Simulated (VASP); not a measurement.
The system is CF4, in a box.

```
C F
1.0
    12.54301    0.00000    0.00000
     0.00000   13.04301    0.00000
     0.00000    0.00000   13.54301
C F
1 4
Cartesian
  6.2715 6.5715 6.7715
  5.1534 6.1274 6.1711
  6.0249 6.7863 8.0757
  7.2438 5.6515 6.6448
  6.6639 7.7208 6.1944
```

Program: VASP 6.6.1. Alike in all runs: task single point; potentials or basis VASP PAW PBE potentials, release 64 (C, F); no spin polarisation; cell as given; k mesh 1 × 1 × 1; cutoff (eV) 400; smearing gaussian 0.01 eV.

Q: Order these runs on this cell by their band gap on the k mesh, lowest first.
A. level RPBE; further INCAR settings ALGO = Fast; EDIFF = 1e-06; ISYM = 0
B. level r2SCAN+rVV10; further INCAR settings ALGO = Normal; EDIFF = 1e-06; ISYM = 0
C. level PBE; further INCAR settings ALGO = Fast; EDIFF = 1e-06; ISYM = 0

A: A (9.77 eV), C (9.93 eV), B (10.90 eV).

Run times: 3 timed runs behind this (inputs of 5 atoms) took 55 s to 32 min of wall time each, on one MPI rank of AMD EPYC 9R45 (Zen 5). Of these: PBE single point, 55 s; RPBE single point, 71 s. Each time covers all that its run computed. The hosts were shared, so the times are rough.
